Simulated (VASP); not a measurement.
# Settings for LiCl: G0W0 on LDA

LiCl, Fm-3m (no. 225), 2 atoms in the cell. LDA, GW; PAW potentials Cl_GW, Li_GW (LDA set). VASP 6.6.1.

Wanted: quasiparticle gap at the zone centre within 0.1 eV; correction of the gap between the band edges on the mesh within 0.1 eV.

GW scheme: G0W0; Iterations: 1.

Correction of the gap between the band edges on the mesh: the quasiparticle gap less the starting one, each between the band edges on the mesh, wherever they lie.

POSCAR:
```
LiCl
1.0
    0.0000000000      2.5647700000      2.5647700000
    2.5647700000      0.0000000000      2.5647700000
    2.5647700000      2.5647700000      0.0000000000
Cl Li
1 1
Direct
    0.5000000000      0.5000000000      0.5000000000
    0.0000000000      0.0000000000      0.0000000000
```

The series start from Grid for exchange (PRECFOCK): Normal; Response cutoff (eV): 100; Band count (at most all that the basis holds): filled + 1.5 x plane waves under ENCUTGW; Orbital cutoff (eV): 300; k mesh: 4 4 4; Frequency points: 96; Groups of k points: 1. Each series keeps the choices made before it, and each single choice may use up half of a tolerance. Times cover all steps of a run.

## Grid for exchange (PRECFOCK)

| Grid for exchange (PRECFOCK) | Quasiparticle gap at the zone centre (eV) | Correction of the gap between the band edges on the mesh (eV) |
|---|---|---|
| Normal | 8.61 | 2.62 |
| Fast | 8.61 | 2.62 |
| Low | 8.61 | 2.62 |

Chosen: Normal.

## Response cutoff (eV)

| Response cutoff (eV) | Quasiparticle gap at the zone centre (eV) | Correction of the gap between the band edges on the mesh (eV) |
|---|---|---|
| 50 | 8.31 | 2.32 |
| 100 | 8.61 | 2.62 |
| 150 | 8.75 | 2.76 |
| 200 (reference) | 8.82 | 2.83 |

Chosen: 200; the next looser run is off by more than half of the tolerance, so convergence isn't shown beyond this value.

## Band count (at most all that the basis holds)

| Band count (at most all that the basis holds) | Quasiparticle gap at the zone centre (eV) | Correction of the gap between the band edges on the mesh (eV) | Time (s) |
|---|---|---|---|
| filled + 0.15 x plane waves under ENCUTGW | 8.54 | 2.55 | 31 |
| filled + 0.4 x plane waves under ENCUTGW | 8.69 | 2.70 | 40 |
| filled + 0.8 x plane waves under ENCUTGW | 8.79 | 2.80 | 61 |
| filled + 1.5 x plane waves under ENCUTGW | 8.82 | 2.83 | 106 |
| filled + 2.0 x plane waves under ENCUTGW (reference) | 8.81 | 2.82 | 106 |

Chosen: filled + 0.8 x plane waves under ENCUTGW, the loosest value from which every tighter one stays within half of the tolerance.

## Orbital cutoff (eV)

| Orbital cutoff (eV) | Quasiparticle gap at the zone centre (eV) | Correction of the gap between the band edges on the mesh (eV) | Time (s) |
|---|---|---|---|
| 250 | 8.78 | 2.80 | 45 |
| 300 | 8.79 | 2.80 | 61 |
| 450 (reference) | 8.79 | 2.80 | 70 |

Chosen: 250.

## k mesh

| k mesh | Quasiparticle gap at the zone centre (eV) | Correction of the gap between the band edges on the mesh (eV) |
|---|---|---|
| 2 2 2 | 8.36 | 2.54 |
| 4 4 4 | 8.78 | 2.80 |
| 6 6 6 (reference) | 8.76 | 2.78 |

Chosen: 4 4 4.

## Frequency points

| Frequency points | Quasiparticle gap at the zone centre (eV) | Correction of the gap between the band edges on the mesh (eV) |
|---|---|---|
| 32 | 8.76 | 2.78 |
| 48 | 8.77 | 2.79 |
| 64 | 8.77 | 2.79 |
| 96 | 8.78 | 2.80 |
| 144 (reference) | 8.79 | 2.81 |

Chosen: 32.

## Groups of k points

| Groups of k points | Quasiparticle gap at the zone centre (eV) | Correction of the gap between the band edges on the mesh (eV) | Time (s) |
|---|---|---|---|
| 1 | 8.76 | 2.78 | 31 |
| 4 | 8.76 | 2.78 | 42 |

Chosen: 1.

Also changed on the way: bands in all (NBANDS): 176.

A joint check of all choices isn't shown.

## The input

INCAR.step1:
```
PREC = Accurate
ENCUT = 250
ISMEAR = 0
SIGMA = 0.05
LASPH = True
LREAL = False
GGA = CA
ALGO = Normal
EDIFF = 1E-8
NELM = 150
LWAVE = True
LCHARG = False
```

INCAR.step2, as INCAR.step1 but for:
```
- ALGO = Normal
- NELM = 150
+ ALGO = Exact
+ NELM = 1
+ ISTART = 1
+ NBANDS = 176
+ LOPTICS = True
```

INCAR.step3:
```
PREC = Accurate
ENCUT = 250
ISMEAR = 0
SIGMA = 0.05
LASPH = True
LREAL = False
GGA = CA
ALGO = EVGW0
NBANDS = 176
NBANDSGW = 8
ENCUTGW = 200
NOMEGA = 32
PRECFOCK = Normal
ISTART = 1
LWAVE = False
LCHARG = False
NELMGW = 1
OMEGAMAX = 20
```

KPOINTS:
```
k-points
0
Gamma
  4 4 4
```

Commands (each step's output is kept before the next begins):
```
cat potpaw_LDA.64/Cl_GW/POTCAR potpaw_LDA.64/Li_GW/POTCAR > POTCAR
cp INCAR.step1 INCAR
mpirun -np 4 vasp_std > vasp.out
cp INCAR.step2 INCAR
mpirun -np 4 vasp_std > vasp.out
cp INCAR.step3 INCAR
mpirun -np 4 vasp_std > vasp.out
```

The chosen input took VASP 6.6.1 31 s on 4 cores (AMD EPYC 7R32 (Zen 2)), a shared host.

## An input that fails: NOMEGA = 3

It runs to its end, but against the unchanged starting input it is off by 0.57 eV in the quasiparticle gap at the zone centre, 0.57 eV in the correction of the gap between the band edges on the mesh.

Frequency points: 96 becomes 3.

Changes against the starting input:
```
(step 3)
- NOMEGA = 96
+ NOMEGA = 3
```
